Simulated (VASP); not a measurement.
# NbPO5: electric field gradients with PBE

Crystal: NbPO5.

```
Nb P O
1.0
     6.40380    0.00000    0.00000
     0.00000    6.40380    0.00000
     0.00000    0.00000    4.12490
Nb P O
2 2 10
Direct
  0.50000 0.00000 0.78782
  0.00000 0.50000 0.21218
  0.50000 0.50000 0.50000
  0.00000 0.00000 0.50000
  0.50000 0.00000 0.21590
  0.00000 0.50000 0.78410
  0.00000 0.19406 0.28164
  0.30594 0.50000 0.28164
  0.00000 0.80594 0.28164
  0.69406 0.50000 0.28164
  0.50000 0.30594 0.71836
  0.80594 0.00000 0.71836
  0.50000 0.69406 0.71836
  0.19406 0.00000 0.71836
```

The cell comes from a database or a generator and needn't be the stable form of this composition.

| Item | Value |
| --- | --- |
| Program | VASP 6.6.1 |
| Task | electric field gradients |
| Functional | PBE |
| Potentials or basis | VASP PAW PBE potentials, release 64 (Nb_sv, P, O) |
| Cutoff | 520 eV |
| k mesh | 3 × 3 × 5 |
| Occupations | fermi-dirac, width 0.02 eV |
| Spin | no spin polarisation |
| Dipole correction | no |
| Further INCAR settings | ALGO = Fast; EDIFF = 1e-08; NBANDS = 61 |

```json
{
  "Pressure": "4.1 GPa",
  "Largest force": "0.075 eV/Å",
  "Band gap on the k mesh": "3.42 eV, indirect (least direct gap 3.67 eV)"
}
```

Forces on the atoms (eV/Å):
```
Nb   0.000  0.000 -0.061
Nb   0.000  0.000  0.061
P    0.000  0.000  0.000
P    0.000  0.000  0.000
O    0.000  0.000  0.067
O    0.000  0.000 -0.067
O    0.000 -0.036  0.066
O    0.036  0.000  0.066
O    0.000  0.036  0.066
O   -0.036  0.000  0.066
O    0.000  0.036 -0.066
O    0.036  0.000 -0.066
O    0.000 -0.036 -0.066
O   -0.036  0.000 -0.066
```

Stress tensor (GPa, compression positive):
```
4.91 0.00 0.00
0.00 4.91 0.00
0.00 0.00 2.61
```

Levels at points of the mesh, in eV from the valence-band top:
```tsv
k point	band 44	band 45	band 46	band 47	band 48	band 49	band 50	band 51	band 52	band 53
(0.00, 0.00, 0.00)	-1.03	-1.03	-0.72	-0.72	0.00	3.67	4.24	4.30	4.30	4.34
```

Electric field gradients, principal values (V/Å²):
```tsv
atom	Vxx	Vyy	Vzz
1 Nb	-11.516	-11.516	23.032
2 Nb	-11.516	-11.516	23.032
3 P	-4.755	-4.755	9.511
4 P	-4.755	-4.755	9.511
5 O	3.487	3.487	-6.975
6 O	3.487	3.487	-6.975
7 O	-47.319	-47.990	95.309
8 O	-47.319	-47.990	95.309
9 O	-47.319	-47.990	95.309
10 O	-47.319	-47.990	95.309
11 O	-47.319	-47.990	95.309
12 O	-47.319	-47.990	95.309
13 O	-47.319	-47.990	95.309
14 O	-47.319	-47.990	95.309
```

It took 10 min on 1 thread of Intel(R) Xeon(R) Platinum 8375C CPU @ 2.90GHz (Ice Lake) (shared host), peak memory 0.3 GiB.

Caveat: an odd mesh through Γ misses points on the zone boundary, where band edges often lie. Expect the measured gap to be larger: semilocal functionals such as PBE lack the derivative discontinuity.
